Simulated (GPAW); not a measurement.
CuO:

```
Cu O
1.0
     3.17550    0.00000    0.00000
     0.00000    3.17550    0.00000
     0.00000    0.00000    4.64953
Cu O
2 2
Direct
  0.00000 0.00000 0.00000
  0.50000 0.50000 0.00000
  0.50000 0.00000 0.26700
  0.00000 0.50000 0.73300
```

The cell was built by a generator and needn't be a form met in nature.

Base run:

- Program: GPAW 26.7.0
- Functional: r2SCAN
- Potentials or basis: GPAW PAW data sets (gpaw-data 1.2.1)
- Cutoff: 800 eV
- Basis: pw
- k mesh: 7 × 7 × 5
- Occupations: fermi-dirac, width 0.05 eV
- Spin: no spin polarisation
- Hubbard terms: Cu d U = 8 eV

Its results: band gap on the k mesh none (metal or under the smearing width); pressure 8.8 GPa; largest force 1.134 eV/Å.

Q: After a change of settings the same cell gave: band gap on the k mesh none (metal or under the smearing width); pressure 10.8 GPa; largest force 1.221 eV/Å. Which change was it?
A. hubbard terms from Cu d U = 8 eV to none
B. hubbard terms from Cu d U = 8 eV to Cu d U = 6 eV
C. hubbard terms from Cu d U = 8 eV to Cu d U = 3 eV

A: C.

Caveats: with this Cu data set, volumes or pressures lay over 1.5 % or 2 GPa off other programs in two to four cells of ten; the PAW data sets were made with another functional, which shifts forces and pressure a little; the run has no spin polarisation; U without spin polarisation on a metal has little footing.

Wall-clock times with 4 atoms in the input: r2SCAN+U single point (7 runs), 2.6 to 2.8 min each; r2SCAN single point, 2.9 min. They ran on one thread of Arm Neoverse V1. Each time covers all that its run computed. The hosts were shared with other jobs.
